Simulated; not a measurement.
A generator proposed this cell of AlIn5N6.

```yaml
crystal:
  lattice:
    - [3.64149, 0.00000, 0.00000]
    - [0.00000, 3.64149, 0.00000]
    - [0.00000, 0.00000, 15.44954]
  atoms:
    - { symbol: Al, position: [0.00000, 0.00000, 0.50000] }
    - { symbol: In, position: [0.00000, 0.00000, 0.83333] }
    - { symbol: In, position: [0.50000, 0.50000, 0.66667] }
    - { symbol: In, position: [0.50000, 0.50000, 0.33333] }
    - { symbol: In, position: [0.00000, 0.00000, 0.16667] }
    - { symbol: In, position: [0.50000, 0.50000, 0.00000] }
    - { symbol: N, position: [0.00000, 0.00000, 0.00000] }
    - { symbol: N, position: [0.50000, 0.50000, 0.83333] }
    - { symbol: N, position: [0.00000, 0.00000, 0.66667] }
    - { symbol: N, position: [0.50000, 0.50000, 0.50000] }
    - { symbol: N, position: [0.00000, 0.00000, 0.33333] }
    - { symbol: N, position: [0.50000, 0.50000, 0.16667] }
```

The calculation used an electronic-structure code, DFT PBE, scalar-relativistic, plane waves, PAW. Cutoff 420 eV; k points 6×6×1 on the computed 12-atom cell (Γ-centred); Gaussian smearing, width 0.10 eV; no spin polarisation.

The zero of energy is the elements' standard structures at the same level (N₂ as a molecule); no fitted shifts are applied.

Question: How far from equilibrium is it?

Answer: The pressure is -24.2 GPa (the mean over three directions, positive in compression), the largest force is 0.51 eV/Å, and the energy is +0.70 eV/atom against the elements. The shortest distance is 2.57 Å.

Question: How much does it gain on relaxing, and where does it end?

Answer: Relaxing gains about 0.52 eV/atom (the start's value is from the coarse mesh, so the gain is rough) in 14 ionic steps and ends at +0.18 eV/atom on the finer mesh. The symmetry stays P4/mmm (No. 123). The volume per atom shrinks by 27.4 %, from 17.1 to 12.4 Å³. The shortest distance goes from 2.57 Å (Al–N and In–N) to 2.07 Å (Al–N). Conventional cell: a = 3.278 Å, c = 13.837 Å. Al is surrounded by 2 N at 2.07 Å and 4 N at 2.32 Å; around In on a site of symmetry 4mm lie 6 N at 2.32–2.45 Å; around N on a site of symmetry 4/mmm lie 6 In at 2.32–2.40 Å; 5 more sites not described.

The last run used a 12×12×4 mesh (in the run's order of axes) for its 12-atom cell and Gaussian smearing of 0.10 eV. The relaxation can't lower the symmetry of the start. Symmetry constrained the relaxation, so the result can be a saddle point. Another cell of AlIn5N6 relaxed alike, in P-3m1, lies 19 meV/atom lower, so this cell isn't the stable form at this level.

Wall time of the runs with 12 atoms in the input, where recorded: PBE single point (3 runs), 8.5 to 54 s each; PBE cell relaxation (4 runs), 30 s to 5.1 min each. They ran on one thread of Arm Neoverse V1. Launch command: `dft run input.yaml --threads 1 --pin off --max-ram 2560MiB --backend cpu --events-out ev --progress --plain --runs-dir out`. This isn't a like-for-like benchmark. The hosts were shared, and the program was a development build.
